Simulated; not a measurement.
**Relaxing zirconium (simple cubic)**

All numbers below come from an electronic-structure code, DFT, PBE, plane waves (420 eV) with PAW, scalar-relativistic.

k-point mesh 11×11×11, Fermi-Dirac smearing 0.05 eV, starting moments 1.00 μB. Cell and atoms relax.

Starting structure:

```yaml
crystal:
  lattice:
    - [2.9295905682, 0.0, 0.0]
    - [0.0, 2.9295905682, 0.0]
    - [0.0, 0.0, 2.9295905682]
  atoms:
    - { symbol: Zr, position: [0.0, 0.0, 0.0], spin: 1.0 }
hamiltonian:
  xc: pbe
  pseudopotentials:
    kind: paw
    paw:
      Zr: "pseudopotentials/Zr.paw"
basis:
  ecutwfc: 420
  fft_grid_basis: typed
kpoints:
  mp_grid: { grid: [11, 11, 11], shift: [0, 0, 0] }
magnetization:
  spin_polarized: true
scf:
  occupations: { method: fermi_dirac, width: 0.05 }
relax:
  max_steps: 60
  f_tol: 0.01
  cell: {}
```

What cell does the relaxation end in?

Pm-3m with a = 2.911 Å; 24.67 Å³ per atom against 25.14 at the start (-1.9 %).

How much energy does the relaxation gain?

2.0 meV per atom.

Which magnetic state does it end in?

non-magnetic.

Time and hardware: a run of the PBE relaxation behind this needed 8 s of wall time on 2 threads of Intel Xeon Platinum 8259CL (Skylake/Cascade Lake), with a peak memory of 0.41 GiB. The host was shared with other jobs. The program was a development build.
